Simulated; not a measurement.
This WCl₄ structure is the end of a relaxation. The cell was found from a structure generator's guess, not taken from experiment.

Level of theory: DFT PBE, scalar-relativistic, plane waves, PAW. Cutoff 420 eV, Γ-centred mesh, Gaussian smearing, collinear spin.

```
W Cl
1.0
     4.24572    0.00000    0.00000
     0.00000    4.24572    0.00000
     0.00000    0.00000    7.30945
W Cl
1 4
Direct
  0.00000 0.00000 0.00000
  0.50000 0.00000 0.19854
  0.00000 0.50000 0.80146
  0.50000 0.00000 0.80146
  0.00000 0.50000 0.19854
```

Formation energies are uncorrected and refer to the elements' standard structures at the same level (Cl₂ as a molecule).

Task: Find its symmetry and describe it.

Result: P4/mmm (No. 123). Conventional cell: a = 4.246 Å, c = 7.309 Å. Around W lie 8 Cl at 2.57 Å; Cl has 2 W at 2.57 Å and 5 Cl at 2.90–3.00 Å.

Task: How far does it lie from the elements in energy?

Result: −0.426 eV/atom. It lies below the elements, which doesn't yet make it stable against other compounds or structures.

Task: Is it a metal?

Result: No, the gap on the 8×8×6 mesh is 0.21 eV.

Task: Which magnetic moments does it keep?

Result: 0.40 μB per atom net, the space between the atoms included; by site: W 1.4 μB.

Task: From what recipe could a structure generator have reached it?

Result: One such recipe: ordered vacancies on the cation sites of fluorite (P4/mmm, No. 123). Other recipes can lead to the same cell.

The last run used collinear spin, an 8×8×6 mesh (in the run's order of axes) for its 5-atom cell and Gaussian smearing of 0.01 eV. Weakly bound directions are ill-defined at this level, which has no dispersion term. Spin–orbit coupling, which can matter for W, is left out. Kohn–Sham gaps at this level usually fall short of measured ones. Another magnetic order may lie lower. Small gaps are read on the mesh alone, and bands can cross between its points. Symmetry constrained the relaxation, so the result can be a saddle point.

Wall-clock times with 5 atoms in the input, where recorded: PBE single point, 8.3 s; PBE cell relaxation (2 runs), 60 s to 3.1 min each. They ran on one thread of Arm Neoverse V2. Launch command: `dft run input.yaml --threads 1 --pin off --max-ram 2048MiB --backend cpu --events-out ev --progress --plain --runs-dir out`. This isn't a like-for-like benchmark. The hosts were shared with other jobs. The program was a development build.
